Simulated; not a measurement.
The guess for Be3CdO4 was made by a generator: species swapped into a database cell of Fe3Si4Ir (R3, No. 146), with Be on the Fe sites, O on the Si sites and Cd on the Ir sites. Its size is a rough estimate.

```cif
data_structure
_symmetry_space_group_name_H-M 'P 1'
_symmetry_Int_Tables_number 1
_cell_length_a 4.1380
_cell_length_b 4.1380
_cell_length_c 4.1380
_cell_angle_alpha 89.795
_cell_angle_beta 89.795
_cell_angle_gamma 89.795
_cell_volume 70.86
loop_
_atom_site_label
_atom_site_type_symbol
_atom_site_fract_x
_atom_site_fract_y
_atom_site_fract_z
_atom_site_occupancy
Be1 Be 0.36581 0.63422 0.13889 1
Be2 Be 0.13889 0.36581 0.63422 1
Be3 Be 0.63422 0.13889 0.36581 1
Cd1 Cd 0.86715 0.86715 0.86715 1
O1 O 0.17095 0.17095 0.17095 1
O2 O 0.64482 0.34424 0.83392 1
O3 O 0.83392 0.64482 0.34424 1
O4 O 0.34424 0.83392 0.64482 1
```

Theory: DFT PBE, scalar-relativistic, plane waves, PAW. Cutoff 420 eV, Gaussian smearing, Γ-centred meshes. Cell and atoms relax first on a coarse mesh, the cell is then made exact in the group found at 0.06 to 0.08 Å, and last on a converged mesh; the steps can't lower the symmetry of their start. No spin polarisation.

A guess keeps its type if space group and coordination stay and the shape of the cell changes little (axis ratios within about 15 %, angles within 6°); the volume may change.

Question: Does this structure survive the relaxation?

Answer: It doesn't keep its type. The symmetry stays R3 (No. 146). The volume per atom grows by 32.9 %, from 8.9 to 11.8 Å³. The shortest distance goes from 2.09 Å (Be–O) to 1.55 Å (Be–O). The ratio c/a of the conventional cell changes by a factor of 0.90. Counting neighbours within 15 % of an atom's shortest distance, the start has Be 7, Cd 7, O 7 and the end Be 3, Cd 6, O 2/3. In detail, at the end Be is surrounded by 3 O at 1.55–1.56 Å, 2 Be at 2.60 Å and 1 Cd at 2.68 Å; Cd has 3 O at 2.30 Å, 3 O at 2.49 Å and 3 Be at 2.68 Å; O on a site of symmetry 3 is surrounded by 3 Be at 1.56 Å; 1 more site not described.

```
Be Cd O
1.0
     3.32269    1.91835    2.46261
    -3.32269    1.91835    2.46261
     0.00000   -3.83671    2.46261
Be Cd O
3 1 4
Cartesian
  -0.7037 1.3250 2.8064
  -0.7957 -1.2719 2.8064
  1.4993 -0.0531 2.8064
  0.0000 0.0000 5.8954
  0.0000 0.0000 2.3743
  1.8660 -0.3509 4.2875
  -0.6291 1.7914 4.2875
  -1.2368 -1.4405 4.2875
```

The zero of energy is the elements' standard structures at the same level (O₂ as a molecule); no fitted shifts are applied.

Question: At what energy does it end?

Answer: −2.076 eV/atom.

The last run used a 6×6×6 mesh for its 8-atom cell and Gaussian smearing of 0.02 eV. Symmetry constrained the relaxation, so the result can be a saddle point. Another cell of the same search, in Ama2, lies 122 meV/atom lower, so this cell isn't the stable form at this level.

In counts of neighbours, a slash parts the counts of unlike sites.

Time and hardware: 3 of the runs behind this (PBE cell relaxation; inputs of 8 to 16 atoms) took 17 to 95 s of wall time each, on one thread of Intel Xeon 6975P-C (Granite Rapids). Launch command: `dft run input.yaml --threads 1 --pin off --max-ram 2560MiB --backend cpu --events-out ev --progress --plain --runs-dir out`. The hosts were shared, so the times are rough. The program was a development build.
